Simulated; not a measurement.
The calculation used an electronic-structure code, DFT PBE, scalar-relativistic, plane waves, PAW. Cutoff 420 eV, Γ-centred meshes of about 0.25 Å⁻¹ or finer for metals and 0.3 Å⁻¹ for insulators (2π included), Gaussian smearing. No spin polarisation.

Temperature and zero-point effects are left out.

Compare these two cells of Hf4Ge2W, each relaxed at this level.

A.

```yaml
crystal:
  lattice:
    - [-1.73523, 1.73523, 11.03876]
    - [1.73523, -1.73523, 11.03876]
    - [1.73523, 1.73523, -11.03876]
  atoms:
    - { symbol: Hf, position: [0.42987, 0.42987, 0.00000] }
    - { symbol: Hf, position: [0.57013, 0.57013, 0.00000] }
    - { symbol: Hf, position: [0.70845, 0.70845, 0.00000] }
    - { symbol: Hf, position: [0.29155, 0.29155, 0.00000] }
    - { symbol: Ge, position: [0.13855, 0.13855, 0.00000] }
    - { symbol: Ge, position: [0.86145, 0.86145, 0.00000] }
    - { symbol: W, position: [0.00000, 0.00000, 0.00000] }
```

B.

```yaml
crystal:
  lattice:
    - [3.44879, 0.00000, 0.00000]
    - [0.00000, 3.44879, 0.00000]
    - [0.00000, 0.00000, 22.38903]
  atoms:
    - { symbol: Hf, position: [0.50000, 0.00000, 0.89560] }
    - { symbol: Hf, position: [0.00000, 0.50000, 0.10440] }
    - { symbol: Hf, position: [0.50000, 0.00000, 0.76039] }
    - { symbol: Hf, position: [0.00000, 0.50000, 0.67764] }
    - { symbol: Hf, position: [0.00000, 0.50000, 0.23961] }
    - { symbol: Hf, position: [0.50000, 0.00000, 0.32236] }
    - { symbol: Hf, position: [0.00000, 0.50000, 0.54087] }
    - { symbol: Hf, position: [0.50000, 0.00000, 0.45913] }
    - { symbol: Ge, position: [0.00000, 0.50000, 0.82961] }
    - { symbol: Ge, position: [0.50000, 0.00000, 0.17039] }
    - { symbol: Ge, position: [0.50000, 0.00000, 0.60901] }
    - { symbol: Ge, position: [0.00000, 0.50000, 0.39099] }
    - { symbol: W, position: [0.00000, 0.50000, 0.96717] }
    - { symbol: W, position: [0.50000, 0.00000, 0.03283] }
```

Problem. Which is lower in energy, and by how much?

Solution. A is lower, by 11 meV/atom. A has space group I4/mmm (No. 139), 19.0 Å³/atom and no gap on its mesh; B has space group P4/nmm (No. 129), 19.0 Å³/atom and no gap. Counting Hf or W atoms around Ge (for each partner element, those within 1.25 times its shortest distance or 1.15 times the sum of covalent radii, where it is the nearest in units of that sum or under 1.3; a plus sign parts groups by distance over the sum of covalent radii; a slash parts the counts of unlike sites), A has Ge 10 and B has Ge 10/8+2. Both come from trial cells of a structure search.

The k mesh leaves some 4 meV/atom of noise in the energy of each metallic cell. These runs have no spin–orbit coupling, which can matter for Hf and W. With atoms moved at random, A came back. B had no clear such test and can be a saddle point.

Cost: of two of the runs behind this (PBE cell relaxation; inputs of 7 to 14 atoms), the shorter needed 10 min of wall time and the longer 16 min, on one thread of Intel Xeon at 2.7 GHz. Launch command: `dft run input.yaml --threads 1 --pin off --max-ram 2560MiB --backend cpu --events-out ev --progress --plain --runs-dir out`. The hosts were shared, and the program was a development build.
